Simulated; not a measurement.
Method: DFT PBE, scalar-relativistic, plane waves, PAW. All cells share a 420 eV cutoff and Γ-centred k meshes spaced at most about 0.3 Å⁻¹ (about 0.25 or finer for metals, 2π included). No spin polarisation.

Each guess is relaxed in cell and atoms at zero pressure, on a coarse mesh first where it starts far from rest and then on a converged one. The steps can't lower the symmetry of the start, but it can rise. Energies are static (0 K, no zero-point motion).

Two unrelaxed guesses for Ta2AlN2:

A.

```xyz
5
Lattice="4.2157 0.0000 0.0000 0.0000 4.2157 0.0000 0.0000 0.0000 4.4389" Properties=species:S:1:pos:R:3 pbc="T T T"
Ta    0.0000    2.1079    3.8348
Ta    2.1079    0.0000    0.6040
Al    0.0000    0.0000    2.2194
N     0.0000    0.0000    0.8130
N     0.0000    0.0000    3.6258
```

B.

```xyz
5
Lattice="2.9065 -3.0277 0.0000 2.9065 3.0277 0.0000 0.0000 0.0000 4.5295" Properties=species:S:1:pos:R:3 pbc="T T T"
Ta    0.0000    0.0000    0.0000
Ta    2.9065    0.0000    0.0000
Al    2.9065    0.0000    2.2647
N     2.9065    1.7745    2.2647
N     2.9065   -1.7745    2.2647
```

Question: Do they relax into the same structure? If not, which is lower?

Answer: No. A ends lower, by 1.07 eV/atom. A: P-4m2 at 15.8 Å³/atom → P-4m2 at 17.3 Å³/atom; B: Cmmm at 15.9 Å³/atom → Cmmm at 15.6 Å³/atom. Counting N atoms around Al and Ta (those within 1.25 times the shortest such distance or 1.15 times the sum of covalent radii; a plus sign parts nearer from farther groups; the shortest distance is added where it is long for a bond; a slash parts the counts of unlike sites), the end of A has Ta 2+2, Al 2 and the end of B has Ta 4/4+8 from 3.4 Å, Al 2. The end of B holds N–N pairs (shortest 1.22 Å); in the end of A the shortest N–N distance is 2.38 Å. End of A. Conventional cell: a = 3.771 Å, c = 6.099 Å. Around Ta lie 2 N at 2.00 Å, 2 N at 2.55 Å, 4 Ta at 2.87 Å and 2 Al at 3.15 Å; around Al lie 2 N at 1.86 Å and 4 Ta at 3.15 Å; N is surrounded by 1 Al at 1.86 Å, 2 Ta at 2.00 Å, 1 N at 2.38 Å and 2 Ta at 2.55 Å. End of B. Conventional cell: a = 5.380 Å, b = 5.497 Å, c = 5.277 Å. Ta on its first site is surrounded by 4 Ta at 2.69–2.75 Å and 4 N at 2.71 Å; Al is surrounded by 2 N at 2.14 Å and 2 Ta at 2.64 Å; around N lie 1 N at 1.22 Å, 1 Al at 2.14 Å and 2 Ta at 2.71 Å; 1 more site not described.

Ends held by symmetry can be saddle points. Neither end is the lowest form computed: that has space group I4/mmm (No. 139) and lies 0.61 eV/atom below the better end. Even the lowest of the cells shown lies +0.10 eV/atom against the elements. Spin–orbit coupling, which can matter for Ta, is left out. A magnetic state wasn't ruled out in cells without spin, among them P-4m2, Cmmm. Some types were kept out of the candidates beforehand, so the set may lack a known form.
